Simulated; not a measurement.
All numbers below come from an electronic-structure code, DFT PBE, scalar-relativistic, plane waves, PAW. Settings: cutoff 420 eV, Γ-centred meshes spaced at most about 0.3 Å⁻¹, and about 0.25 Å⁻¹ or finer for metals (2π included), Gaussian smearing. Spin is collinear in cells that carry moments; the others ran without spin or lost their moments.

Temperature and zero-point effects are left out.

Two relaxed structures of Y5F:

1. (parallel moments up to 0.3 μB)

```
Y F
1.0
     3.63430    0.00000    0.00000
    -1.81715    3.14740    0.00000
     0.00000    0.00000   15.12054
Y F
5 1
Cartesian
  1.8172 1.0491 6.2432
  0.0000 0.0000 9.1742
  0.0000 0.0000 14.9816
  0.0000 2.0983 3.4236
  0.0000 2.0983 12.0678
  0.0000 0.0000 2.1325
```

2. (no moments)

```
Y F
1.0
    -4.02741    4.02741    2.53105
     4.02741   -4.02741    2.53105
     4.02741    4.02741   -2.53105
Y F
5 1
Direct
  0.00000 0.00000 0.00000
  0.59910 0.19906 0.79816
  0.19906 0.40090 0.59996
  0.40090 0.80094 0.20184
  0.80094 0.59910 0.40004
  0.50000 0.50000 0.00000
```

Problem. Which is lower in energy, and by how much?

Solution. Cell 1 is lower, by 17 meV/atom. Cell 1 has space group P3m1 (No. 156), 28.8 Å³/atom and no gap on its mesh; cell 2 has space group I4/m (No. 87), 27.4 Å³/atom and no gap. Counting Y atoms around F (those within 1.25 times the shortest such distance or 1.15 times the sum of covalent radii, 1.27 where that leaves under three), cell 1 has F 4 and cell 2 has F 6. Their magnetic states differ too, which can make part of the margin. The lower one is the more open, so pressure narrows the difference. In cell 1, Y on its first site is surrounded by 12 Y at 3.51–3.63 Å; around Y on its second site lie 12 Y at 3.57–3.63 Å; F has 1 Y at 2.27 Å and 3 Y at 2.46 Å; 3 more sites not described. In cell 2, around Y on a site of symmetry 4/m lie 2 F at 2.53 Å and 12 Y at 3.59–3.61 Å; around Y on a site of symmetry m lie 1 F at 2.55 Å and 12 Y at 3.58–3.61 Å; F has 6 Y at 2.53–2.55 Å. Both come from invented guesses. The lowest form computed isn't among them: it has space group P-1 (No. 2), 28.5 Å³/atom and lies 57 meV/atom below the best shown.

For metals, differences of a few meV/atom aren't resolved. The magnetic state reached may not be the lowest. Cells relaxed within their symmetry can be saddle points. Some types were kept out of the candidates beforehand, so the set may lack a known form.
